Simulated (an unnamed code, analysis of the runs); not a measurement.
# A defect in a wire: Au wire along [100], 4 atoms a period, Ti in place of one Au, part 3 of 4

Wanted: the relaxed defect and the transmission past it, beside the channels of the perfect wire.

unnamed code; DFT PBE, plane waves, PAW; relaxation of a wire's period (the session's first sound run).

So far, conductance of the lead as this run defines it (G₀): step 3 (the wire at its relaxed period) 3.00.

### Step 5. Transmission between the leads

This step: DFT PBE, plane waves, PAW; transmission of a junction in a wire (unnamed code).

The cell is now read as a scatterer between two semi-infinite leads, named by two sites one period apart. The scattering states in its self-consistent potential are matched to the leads' states at each energy. One point across is taken, as for a wire in vacuum.

input.yaml

```yaml
crystal:
  lattice:
    - [8.88, 0.0, 0.0]
    - [0.0, 8.88, 0.0]
    - [0.0, 0.0, 19.1025774643]
  atoms:
    - { symbol: Au, position: [0.359563243, 0.359563243, 0.0] }
    - { symbol: Au, position: [0.640436757, 0.640436757, 0.0] }
    - { symbol: Au, position: [0.359563243, 0.640436757, 0.071428571] }
    - { symbol: Au, position: [0.640436757, 0.359563243, 0.071428571] }
    - { symbol: Au, position: [0.359563243, 0.359563243, 0.142857143] }
    - { symbol: Au, position: [0.640436757, 0.640436757, 0.142857143] }
    - { symbol: Au, position: [0.359563243, 0.640436757, 0.214285714] }
    - { symbol: Au, position: [0.640436757, 0.359563243, 0.214285714] }
    - { symbol: Au, position: [0.3649412947, 0.360471752, 0.2872074336] }
    - { symbol: Au, position: [0.639528248, 0.6350587053, 0.2872074336] }
    - { symbol: Au, position: [0.3652109519, 0.6347890481, 0.3634080911] }
    - { symbol: Au, position: [0.6117915776, 0.3882084224, 0.3770424634] }
    - { symbol: Au, position: [0.3138818319, 0.3290157538, 0.4299908492] }
    - { symbol: Au, position: [0.6709842462, 0.6861181681, 0.4299908492] }
    - { symbol: Au, position: [0.3107456632, 0.6892543368, 0.4999031333] }
    - { symbol: Ti, position: [0.5119893442, 0.4880106558, 0.5009281335] }
    - { symbol: Au, position: [0.3127466366, 0.3280675294, 0.5708314197] }
    - { symbol: Au, position: [0.6719324706, 0.6872533634, 0.5708314197] }
    - { symbol: Au, position: [0.3653246037, 0.6346753963, 0.6367596073] }
    - { symbol: Au, position: [0.6103948993, 0.3896051007, 0.6255413476] }
    - { symbol: Au, position: [0.359563243, 0.359563243, 0.714285714] }
    - { symbol: Au, position: [0.640436757, 0.640436757, 0.714285714] }
    - { symbol: Au, position: [0.359563243, 0.640436757, 0.785714286] }
    - { symbol: Au, position: [0.640436757, 0.359563243, 0.785714286] }
    - { symbol: Au, position: [0.359563243, 0.359563243, 0.857142857] }
    - { symbol: Au, position: [0.640436757, 0.640436757, 0.857142857] }
    - { symbol: Au, position: [0.359563243, 0.640436757, 0.928571429] }
    - { symbol: Au, position: [0.640436757, 0.359563243, 0.928571429] }
kpoints:
  mp_grid: { grid: [1, 1, 5] }
scf:
  occupations: { method: fermi_dirac, width: 0.05 }
hamiltonian:
  xc: pbe
output:
  transmission:
    e_range: [-1.26, 1.26]
    de: 0.035
    kmesh: [1, 1]
    reduced_basis: true
    leads: [[24, 0]]
  dos: { projected: true, e_range: [-4, 3] }
  write_potential: true
  write_density: true
  volumetric_format: npy
  elf: true
basis:
  ecutwfc: "350 eV"
```

Started as:

```
> dft run input.yaml --threads 4 --pin off --max-ram 16384MiB --backend cpu --events-out ev --progress --plain --runs-dir out
```

Numbers of over 12 decimals in the logs are rounded to 6 here.

The program printed:

```text
[...]
Crystal: 28 atoms, lattice volume = 1506.322 Å³
Basis set: ecut = 350 eV, 22387 PW (Γ)
Bands: 315, of which v1, the nominal top of the filled ones, is band 263 counted from 1 (262 counted from 0)
Symmetry: 2 space group operations
[...]
k-points: 3 of 5 (time reversal used)
[...]
SCF iter   1: F=—  HF=-357512.744242 eV  |F-HF|=—  |Δ(HF+E_count)|=         —  Δρ=3.24e-3  dr2=5.06e-1  ethr=1.77e-3  ⟨swp⟩=7.0  Hψ=3403  notcnv=0  defer=64
[...]
SCF iter   9: F=-357512.740830 eV  HF=-357512.740830 eV  |F-HF|=5.36e-9  |Δ(HF+E_count)|=   1.56e-8  Δρ=8.18e-7  dr2=1.65e-8  ethr=1.90e-11  ⟨swp⟩=15.0  Hψ=3727  notcnv=0
SCF 1 converged in 9 iterations: F = -357512.740830 eV  dr2 = 1.65e-8
[...]
transmission: 23 of 138 steps passed
transmission: 46 of 138 steps passed
[...]
transmission: 138 of 138 steps passed
WARN: The output density's exchange-correlation potential varies sharply where the density is thin. Do not read a vacuum level from v_tot or v_xc, or from such a field of the output density. On a cell that repeats whose density bears no net charge and no dipole along the vacuum's axis use v_es (v_loc + v_h of the components); under efield.dipole_correction with no amplitude use v_es + v_field, which holds any externa [...]
SCF converged after 9 iterations
Free energy (F): -357512.740830 eV
[...]
Internal energy: -357512.673846 eV  (E = F + TS)
E sigma→0 (E₀):  -357512.707338 eV
Entropy (-TS):   -0.066984 eV (-2.392 meV/atom)
Fermi energy:    2.879216 eV
[...]
--- Band table (eV) ---
  k-point 0: bands = [... 259 lower, 2.5146, 2.6283, 2.6559, 2.7142, 2.9450, 3.4126, 3.4324, 3.5718, ... 48 higher]
  k-point 1: bands = [... 259 lower, 2.3596, 2.4963, 2.6992, 2.8446, 3.0390, 3.3976, 3.4350, 3.5431, ... 48 higher]
  k-point 2: bands = [... 259 lower, 2.1784, 2.3614, 2.7247, 3.0574, 3.1162, 3.4026, 3.4362, 3.5117, ... 48 higher]
--- Transmission ---
  basis      : 577 plane waves across, 23 finite elements along
  points     : 1, standing for a mesh of 1 x 1
[...]
crystal 0  : Au4, at the sites [24, 0], period 2.7289 Å, over 10.92 Å; its Hamiltonian steps by up to 225.2 meV: too much for a lead, lay more layers or, if its atoms are ordered, name the step of that order
[...]
filled         : 2.7 meV under the level at which it is neutral
    channels       : 3.000000e0 a spin
[...]
junction   : crystal 0 to crystal 0, -0.68 to 15.69 Å
    transmission   : 1.847684e0 a spin
    error estimate : 2.096315e-4 a spin from the reduction of the transverse basis, at the most 5.347884e-3 at -1.225000 eV
    conductance    : 1.8168e14 S/m² at 300 K (1.8167e14 on every other energy)
    error estimate : 0.0 % from the energy spacing and 0.0 % from band edges of the leads and from resonances (wavevectors taken as independent; lower de), 0.0 % from the reduction of the transverse basis, 1.2 % from the steps of its leads' Hamiltonians or their offsets (lay more layers), 0.0 % from the distance to neutral
    resistance     : 2.1118e-3 Ω µm² beyond half of each lead's own
```

It took 3.4 min on 4 threads of Arm Neoverse V2, shared host; peak memory 4.4 GiB; 12 min of CPU time.

This step gave:

```
energy at zero smearing                                      : -357512.7073 eV
transmission at the energy nearest the Fermi level, one spin : 1.848
step of the lead's Hamiltonian                               : 225.2 meV
conductance of the junction                                  : 1.849 G₀
```

Table of transmission, one spin by energy, zero at the Fermi level:

| energy (eV) | transmission, one spin |
| --- | --- |
| -1.26 | 2.66 |
| -1.19 | 2.77 |
| -1.12 | 2.84 |
| -1.08 | 2.81 |
| -1.01 | 2.71 |
| -0.91 | 2.54 |
| -0.84 | 2.44 |
| -0.73 | 2.31 |
| -0.67 | 2.24 |
| -0.56 | 2.13 |
| -0.49 | 2.06 |
| -0.39 | 1.98 |
| -0.32 | 1.93 |
| -0.21 | 1.89 |
| -0.14 | 1.87 |
| -0.04 | 1.85 |
| 0.00 | 1.85 |
| 0.04 | 1.85 |
| 0.14 | 1.85 |
| 0.21 | 1.86 |
| 0.32 | 1.88 |
| 0.39 | 1.90 |
| 0.49 | 1.96 |
| 0.53 | 2.01 |
| 0.56 | 1.34 |
| 0.67 | 1.67 |
| 0.73 | 1.70 |
| 0.84 | 1.62 |
| 0.91 | 1.61 |
| 1.01 | 1.69 |
| 1.08 | 1.68 |
| 1.19 | 1.72 |
| 1.26 | 1.94 |

Table of open channels of the lead, one spin by energy, zero at the Fermi level:

| energy (eV) | open channels of the lead, one spin |
| --- | --- |
| -1.26 | 6 |
| -1.19 | 3 |
| -1.08 | 3 |
| -1.01 | 3 |
| -0.91 | 3 |
| -0.84 | 3 |
| -0.73 | 3 |
| -0.67 | 3 |
| -0.56 | 3 |
| -0.49 | 3 |
| -0.39 | 3 |
| -0.32 | 3 |
| -0.21 | 3 |
| -0.14 | 3 |
| -0.04 | 3 |
| 0.00 | 3 |
| 0.04 | 3 |
| 0.14 | 3 |
| 0.21 | 3 |
| 0.32 | 3 |
| 0.39 | 3 |
| 0.49 | 3 |
| 0.56 | 4 |
| 0.67 | 4 |
| 0.73 | 4 |
| 0.84 | 4 |
| 0.91 | 4 |
| 1.01 | 4 |
| 1.08 | 4 |
| 1.19 | 4 |
| 1.26 | 4 |

Projected DOS an atom over height of the atomic layer and energy from the Fermi level. Layers: Au2 Au2 Au2 Au2 Au2 Au2 Au2 TiAu Au2 Au2 Au2 Au2 Au2 Au2 (hydrogen named only where alone); broadened by a Gaussian of 0.15 eV, since few k-points sample the long cell.

Ten even steps from '_' (0.14 states/eV) to '@' (4.90 states/eV), each cell a mean:
```
______________--____________
______________==____________
______________++____________
______________**____________
______________--____________
______________..____________
______________..____________
______________..____________
____________________________
____________________________
............______..........
======--::::..__..::::--====
++++**++++--::__::--++++**++
****##%%##**--..--**##%%##**
##########@@++::++@@####**##
**##******####::##**++****##
**++++++++++@@==@@++++++++++
==========--##--##--========
--------==--**--**--==------
::::--------++--++--------::
------==----++::++----==----
------------++::++====------
```
Columns: height of the atomic layer (Å) from 0 to 17.7 (not evenly spaced); rows upwards: energy from the Fermi level (eV) from -3.98 to 1.47.

Valence density in the ca plane at fractional y = 0.635, with atoms of Au within 0.2 Å of it. It is the smooth field of the valence electrons, not physical close to the nuclei.

Ten even steps from '0' (0 e/Å³) to '9' (13 e/Å³), each cell a mean:
```
00000000000000000000000000000000000000000000
00000000000000000000000000000000000000000000
00000000000000000000000000000000000000000000
00000000000000000000000000000000000000000000
00000000000000000000000000000000000000000000
00000000000000000010000000100000000000000000
00122100001210000133100013320000122000012210
00376300015751000255200014530001476200026741
01498400027962000243100013420001597300038951
00355200014641000011000001100000365200025530
00011000001210000000000000000000111000001110
00000000000000000000000000000000000000000000
00000000000000010000000000000100000000000000
32000023310001343000000000002431000024200001
84100158620002696200011100015872000268510014
95100169720002686200024310015872000269620014
42000034310001342000135310002431000134310002
10000001000000000000023200000000000001000000
00000000000000000000000000000000000000000000
00000000000000000000000000000000000000000000
00000000000000000000000000000000000000000000
00000000000000000000000000000000000000000000
00000000000000000000000000000000000000000000
00000000000000000000000000000000000000000000
```
Columns run along c (16.0 Å, from fractional 0.08 to 0.92 of the cell), rows up along a (8.9 Å). Atoms in or near the plane, at fractional coordinates: Au at (0.14, 0.64), Au at (0.21, 0.36), Au at (0.29, 0.64), Au at (0.36, 0.37), Au at (0.64, 0.37), Au at (0.71, 0.64), Au at (0.79, 0.36), Au at (0.86, 0.64).

ELF in the ca plane at fractional y = 0.635, with atoms of Au within 0.2 Å of it. It is the smooth field of the valence electrons, not physical close to the nuclei.

Ten even steps from '0' (0.00) to '9' (0.74), each cell a mean:
```
00000000000000000000000000000000000000000000
00000000000000000000000000000000000000000000
00011100001110001122211122211000011000001110
11122111112221112333322233332111122111112211
12233321223332123444432344443212333221223332
23444432234443223565433345654223444332334443
34566533346664334677533357764334666533356664
34788743367875334677643467774335788643468875
35799743368986334677643457764335899643479975
34687633357875323466543455553224787633367874
23566432245653222344432344432223565422345653
32333323223332232222211122222322333223223332
44322344432223454322233322234553222345432224
76423467653235777533445543346775323567643236
97533589863336898633456543358986333689853347
97533589864336898633567653358986433689863357
76433577753335776433577753346775333577753346
54333355543234554333567653334554323455533334
33222233332123343323455543233433212333332223
22211222221112222222344432222222111222221122
11100111110001111111233321111111000111110011
00000000000000000000111110000000000000000000
00000000000000000000000000000000000000000000
00000000000000000000000000000000000000000000
```
Columns run along c (16.0 Å, from fractional 0.08 to 0.92 of the cell), rows up along a (8.9 Å). Atoms in or near the plane, at fractional coordinates: Au at (0.14, 0.64), Au at (0.21, 0.36), Au at (0.29, 0.64), Au at (0.36, 0.37), Au at (0.64, 0.37), Au at (0.71, 0.64), Au at (0.79, 0.36), Au at (0.86, 0.64).

Electrostatic potential energy in the ca plane at fractional y = 0.635, with atoms of Au within 0.2 Å of it. With pseudopotentials it is smooth inside the atoms' cores, unlike the true potential.

Ten even steps from '0' (-46 eV) to '9' (8 eV), each cell a mean:
```
99999999999999999999999999999999999999999999
99999999999999999999999999999999999999999999
99999999999999999999999999999999999999999999
99999999999999999999999999999999999999999999
99999999999999999989999999899999999999999999
99877899998789998756799986578999877899987789
98422589863237997311489851137997423689852247
85100168830004886200278730016884000278720005
85000068720003787300378841026883000168610004
86100278840004898644788875468985100378720016
98644689974357999888888888889998534789864358
99888899988888889999988899999889888899988889
67899876789998656899988899986568999876789987
13798621258985102589987889862014898521268973
00488400027972000389754579830002787300038850
00488300027972000388510158830002787200037850
02688610148985102688510148862015898510158972
57899865689998667899631369987668999865689987
89999998999999999999876789999999999998999999
99999999999999999999999999999999999999999999
99999999999999999999999999999999999999999999
99999999999999999999999999999999999999999999
99999999999999999999999999999999999999999999
99999999999999999999999999999999999999999999
```
Columns run along c (16.0 Å, from fractional 0.08 to 0.92 of the cell; values clipped at the 3rd and 97th percentile), rows up along a (8.9 Å). Atoms in or near the plane, at fractional coordinates: Au at (0.14, 0.64), Au at (0.21, 0.36), Au at (0.29, 0.64), Au at (0.36, 0.37), Au at (0.64, 0.37), Au at (0.71, 0.64), Au at (0.79, 0.36), Au at (0.86, 0.64).

By hand: the program gives 1.8168 × 10^14 S/m² over the cell's cross-section of 78.85 Å² = 7.885 × 10^-19 m², so one cell conducts 1.433 × 10^-4 S. Divided by G0 = 2e²/h = 7.748 × 10^-5 S this is 1.85 G0, a resistance of 6.98 kΩ.

The conductance is 1.85 G₀, with 3 channels a spin open in the lead. The lead's Hamiltonian steps by 225.2 meV, which the program calls too much for a lead.

### Step 6. Landauer integrals

This step: Landauer integrals over the computed T(E), interpolated linearly between its energies (analysis of the runs above).

Conductance and thermopower are moments of T(E) over the thermal window; sliding the window along E stands for a gate that leaves T(E) rigid.

This step gave:

* conductance at 300 K, interpolated from T(E): 1.849 G₀
* thermopower at 300 K: 0.1321 μV/K
* Lorenz number over L0: 1.002

T(E) held rigid; rough near sharp steps of T(E). Conductance at 300 K against shift of the leads' level:

| shift of the leads' level (eV) | conductance at 300 K (G₀) |
| --- | --- |
| -0.900 | 2.53 |
| -0.800 | 2.39 |
| -0.750 | 2.33 |
| -0.650 | 2.22 |
| -0.550 | 2.12 |
| -0.450 | 2.03 |
| -0.400 | 1.99 |
| -0.300 | 1.93 |
| -0.200 | 1.88 |
| -0.150 | 1.87 |
| -0.050 | 1.85 |
| 0.050 | 1.85 |
| 0.150 | 1.86 |
| 0.200 | 1.86 |
| 0.300 | 1.88 |
| 0.400 | 1.90 |
| 0.450 | 1.91 |
| 0.550 | 1.64 |
| 0.650 | 1.60 |
| 0.750 | 1.68 |
| 0.800 | 1.65 |
| 0.900 | 1.62 |

(Part 3 of 4 ends here.)

[Logs are printed without paths, hosts, clocks, repeated set-up lines and the standing remarks that a program may print on its own settings, such as how far it seeks lower states.]

[Hosts, paths, dates, database ids (printed as entryN), source tags and the programs' standing remarks are cut or masked in the printed files.]
